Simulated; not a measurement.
All numbers below come from DFT PBE, scalar-relativistic, plane waves, PAW. Settings: cutoff 420 eV, Γ-centred meshes spaced at most about 0.3 Å⁻¹, and about 0.25 Å⁻¹ or finer for metals (2π included), Gaussian smearing. No spin polarisation.

These are static total energies at zero pressure.

Problem. Order these relaxed structures of Ti3Ge8Mo by energy, lowest first, with the energy over the lowest of them.
A.

```
Ti Ge Mo
1.0
     3.34817    0.00000    0.00000
     0.00000    3.34817    0.00000
     0.00000    0.00000   17.21180
Ti Ge Mo
3 8 1
Direct
  0.00000 0.00000 0.00000
  0.50000 0.50000 0.25372
  0.50000 0.50000 0.74628
  0.00000 0.00000 0.33501
  0.50000 0.50000 0.57896
  0.00000 0.00000 0.83022
  0.50000 0.50000 0.08223
  0.00000 0.00000 0.16978
  0.50000 0.50000 0.42104
  0.00000 0.00000 0.66499
  0.50000 0.50000 0.91777
  0.00000 0.00000 0.50000
```

B.

```
Ti Ge Mo
1.0
     2.50938   -4.41125    0.00000
     2.50938    4.41125    0.00000
     0.00000    0.00000    8.63934
Ti Ge Mo
3 8 1
Direct
  0.50000 0.50000 0.50000
  0.00000 0.50000 0.25095
  0.50000 0.00000 0.74905
  0.50000 0.50000 0.83281
  0.00000 0.00000 0.33232
  0.00000 0.50000 0.91157
  0.50000 0.00000 0.41578
  0.00000 0.50000 0.58422
  0.50000 0.00000 0.08843
  0.50000 0.50000 0.16719
  0.00000 0.00000 0.66768
  0.00000 0.00000 0.00000
```

C.

```
Ti Ge Mo
1.0
     3.42693   -8.57063    0.00000
     3.42693    8.57063    0.00000
     0.00000    0.00000    3.28737
Ti Ge Mo
3 8 1
Direct
  0.00000 0.00000 0.00000
  0.00000 0.50000 0.50000
  0.50000 0.00000 0.50000
  0.33347 0.66653 0.00000
  0.33487 0.17557 0.50000
  0.82443 0.66513 0.50000
  0.83195 0.16805 0.00000
  0.16805 0.83195 0.00000
  0.17557 0.33487 0.50000
  0.66513 0.82443 0.50000
  0.66653 0.33347 0.00000
  0.50000 0.50000 0.00000
```

Solution. B (0 meV/atom), C (88 meV/atom), A (99 meV/atom). Forms: B C222; C Cmmm; A P4/mmm. Counting Ge atoms around Mo and Ti (those within 1.25 times the shortest such distance or 1.15 times the sum of covalent radii): B has Ti 10, Mo 10; C has Ti 10, Mo 10; A has Ti 10, Mo 10. B holds Ge–Ge chains (shortest 2.63 Å) (bonds between like non-metal atoms; other contacts aren't counted). All come from invented guesses.

For metals, differences of a few meV/atom aren't resolved. Cells relaxed within their symmetry can be saddle points. Some types were kept out of the candidates beforehand, so the set may lack a known form.
